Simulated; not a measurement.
The elements of this relaxed trial crystal are hidden behind letters.

```
lattice vectors (Å)
   3.6652    0.0000    0.0000
   0.0000    6.2016    2.8841
   0.0000   -6.2016    2.8841
fractional positions
X 0.5000 0.3583 0.6595
X 0.5000 0.6595 0.3583
Z 0.0000 0.2685 0.5412
Z 0.5000 0.5911 0.5911
Z 0.5000 0.0084 0.5713
Z 0.5000 0.5713 0.0084
Z 0.0000 0.5412 0.2685
```

Method: DFT PBE, scalar-relativistic, plane waves, PAW. Settings of the last relaxation (7-atom cell): 420 eV, 6×6×6 k points, Gaussian smearing of 0.02 eV, no spin polarisation.

- Space group: Amm2 (No. 38)
- Conventional cell: a = 3.665 Å, b = 12.403 Å, c = 5.768 Å
- Volume per atom: 18.73 Å³
- Density: 5.60 g/cm³
- Energy over the elements: −2.776 eV/atom
- Gap on the 6×6×6 mesh of the 7-atom cell: 3.04 eV

Energies are uncorrected and count from the elements' standard states at the same level.

Question: X is a d-block element of period 6 and Z is a p-block element of period 2. Which elements are they?

Answer: X = Ta, Z = O, so the formula is Ta2O5. Density times volume gives a mean mass of 5.60 × 18.73/1.6605 = 63.2 u per atom, and this set has 63.1 u. Around Ta lie 4 O at 1.83–1.94 Å and 1 O at 2.06 Å; around O on a site of symmetry m lie 2 Ta at 1.94 Å; O on a site of symmetry mm2 is surrounded by 2 Ta at 1.93 Å; 1 more site not described. Other sets within the hints have nearly the same mass, so mass alone doesn't settle it; this one was computed.

Spin–orbit coupling, which can matter for Ta, is left out. Kohn–Sham gaps at this level usually fall short of measured ones. This cell was reached by moving the atoms of another relaxed cell at random and relaxing again, last within the group found; it had no such test of its own.

Wall time of the runs with 7 atoms in the input, where recorded: PBE single point, 7.5 s; PBE cell relaxation (2 runs), 51 s to 4.3 min each. They ran on one thread of Arm Neoverse V2. Launch command: `dft run input.yaml --threads 1 --pin off --max-ram 2560MiB --backend cpu --events-out ev --progress --plain --runs-dir out`. The times give a sense of scale, and aren't a controlled comparison. The hosts were shared, so the times are rough. The program was a development build.
